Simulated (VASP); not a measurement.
# BN: effective masses

BN, F-43m (no. 216), 2 atoms in the cell. PBE, effective masses by finite differences; PAW potentials N, B (PBE set).

Step in k (1/Å): 0.005.

## Input

INCAR.step1:
```
SYSTEM = BN
  ALGO = Normal
  EDIFF = 1E-8
  ENCUT = 750
  GGA = PE
  ISMEAR = 0
  KPAR = 2
  LASPH = .True.
  LCHARG = .False.
  LREAL = .False.
  LWAVE = .True.
  NBANDS = 11
  NELM = 120
  PREC = Accurate
  SIGMA = 0.02
```

INCAR.step2, as INCAR.step1 but for:
```
+ ISTART = 1
+ LORBIT = 10
```

INCAR.step3, as INCAR.step2 but for:
```
- LWAVE = .True.
+ LWAVE = .False.
```

KPOINTS:
```
Automatic mesh
0
Gamma
  14 14 14
  0 0 0
```

KPOINTS_OPT.step1:
```
path GXWKGLUWLK,UX
16
line-mode
reciprocal
 0.0000000000  0.0000000000  0.0000000000  G
 0.5000000000  0.0000000000  0.5000000000  X

 0.5000000000  0.0000000000  0.5000000000  X
 0.5000000000  0.2500000000  0.7500000000  W

 0.5000000000  0.2500000000  0.7500000000  W
 0.3750000000  0.3750000000  0.7500000000  K

 0.3750000000  0.3750000000  0.7500000000  K
 0.0000000000  0.0000000000  0.0000000000  G

 0.0000000000  0.0000000000  0.0000000000  G
 0.5000000000  0.5000000000  0.5000000000  L

 0.5000000000  0.5000000000  0.5000000000  L
 0.6250000000  0.2500000000  0.6250000000  U

 0.6250000000  0.2500000000  0.6250000000  U
 0.5000000000  0.2500000000  0.7500000000  W

 0.5000000000  0.2500000000  0.7500000000  W
 0.5000000000  0.5000000000  0.5000000000  L

 0.5000000000  0.5000000000  0.5000000000  L
 0.3750000000  0.3750000000  0.7500000000  K

 0.6250000000  0.2500000000  0.6250000000  U
 0.5000000000  0.0000000000  0.5000000000  X
```

KPOINTS_OPT.step2:
```
band edges and their surroundings
46
Reciprocal
  0.0000000000   0.0000000000   0.0000000000 1
  0.0000000000   0.0086564421   0.0086564421 1
 -0.0000000000  -0.0086564421  -0.0086564421 1
  0.0086564421   0.0000000000   0.0086564421 1
 -0.0086564421   0.0000000000  -0.0086564421 1
  0.0086564421   0.0086564421   0.0000000000 1
 -0.0086564421  -0.0086564421   0.0000000000 1
  0.0086564421   0.0086564421   0.0173128843 1
 -0.0086564421   0.0086564421  -0.0000000000 1
  0.0086564421  -0.0086564421   0.0000000000 1
 -0.0086564421  -0.0086564421  -0.0173128843 1
  0.0086564421   0.0173128843   0.0086564421 1
[... 25 lines left out ...]
  0.4913435579   0.4826871157  -0.0086564421 1
  0.5173128843   0.5086564421   0.0086564421 1
  0.5000000000   0.4913435579   0.0086564421 1
  0.5000000000   0.5086564421  -0.0086564421 1
  0.4826871157   0.4913435579  -0.0086564421 1
  0.5061210289   0.5061210289   0.0122420579 1
  0.4938789711   0.4938789711  -0.0122420579 1
  0.5099955984   0.5099955984   0.0099955984 1
  0.4900044016   0.4900044016  -0.0099955984 1
```

KPOINTS_OPT.step3:
```
band edges and their surroundings
46
Reciprocal
  0.0000000000   0.0000000000   0.0000000000 1
  0.0000000000   0.0014427404   0.0014427404 1
 -0.0000000000  -0.0014427404  -0.0014427404 1
  0.0014427404   0.0000000000   0.0014427404 1
 -0.0014427404   0.0000000000  -0.0014427404 1
  0.0014427404   0.0014427404   0.0000000000 1
 -0.0014427404  -0.0014427404   0.0000000000 1
  0.0014427404   0.0014427404   0.0028854807 1
 -0.0014427404   0.0014427404   0.0000000000 1
  0.0014427404  -0.0014427404  -0.0000000000 1
 -0.0014427404  -0.0014427404  -0.0028854807 1
  0.0014427404   0.0028854807   0.0014427404 1
[... 25 lines left out ...]
  0.4985572596   0.4971145193  -0.0014427404 1
  0.5028854807   0.5014427404   0.0014427404 1
  0.5000000000   0.4985572596   0.0014427404 1
  0.5000000000   0.5014427404  -0.0014427404 1
  0.4971145193   0.4985572596  -0.0014427404 1
  0.5010201715   0.5010201715   0.0020403430 1
  0.4989798285   0.4989798285  -0.0020403430 1
  0.5016659331   0.5016659331   0.0016659331 1
  0.4983340669   0.4983340669  -0.0016659331 1
```

POSCAR:
```
BN
1.0
    0.0000000000      1.8130010000      1.8130010000
    1.8130010000      0.0000000000      1.8130010000
    1.8130010000      1.8130010000      0.0000000000
N B
1 1
Direct
    0.2500000000      0.2500000000      0.2500000000
    0.0000000000      0.0000000000      0.0000000000
```

Commands (each step's output is kept before the next begins):
```
cat potpaw_PBE.64/N/POTCAR potpaw_PBE.64/B/POTCAR > POTCAR
cp INCAR.step1 INCAR
cp KPOINTS_OPT.step1 KPOINTS_OPT
mpirun -np 2 vasp_std > vasp.out
cp INCAR.step2 INCAR
cp KPOINTS_OPT.step2 KPOINTS_OPT
mpirun -np 2 vasp_std > vasp.out
cp INCAR.step3 INCAR
cp KPOINTS_OPT.step3 KPOINTS_OPT
mpirun -np 2 vasp_std > vasp.out
```

## Result

- Electron density-of-states mass, one valley: 0.434
- Gap between the edges (eV): 4.45

Hole masses (free-electron masses) by Cartesian direction:

| Band | From the edge (eV) | x | y | z | 110 | 111 |
|---|---|---|---|---|---|---|
| 4 | 0.000 | 0.530 | 0.530 | 0.530 | 3.909 | 1.250 |
| 3 | 0.000 | 0.531 | 0.531 | 0.531 | 0.531 | 1.257 |
| 2 | 0.000 | 0.503 | 0.503 | 0.503 | 0.276 | 0.240 |

Electron masses (free-electron masses) by Cartesian direction:

| Band | From the edge (eV) | x | y | z | 110 | 111 |
|---|---|---|---|---|---|---|
| 5 | 0.000 | 0.299 | 0.299 | 0.913 | 0.299 | 0.386 |

The valence top lies at (0, 0, 0) in units of the reciprocal lattice, where 3 bands meet.

The conduction bottom lies at (0.5, 0.5, 0) in units of the reciprocal lattice; its principal masses are 0.913, 0.299, 0.299.

Limits: very small steps in k measure the noise of the levels more than their curvature; spin-orbit coupling is left out, which splits the bands that meet at the valence top and changes their masses.

VASP 6.6.1 took 18 s on 2 cores (Intel Xeon Platinum 8488C (Sapphire Rapids)), a shared host.
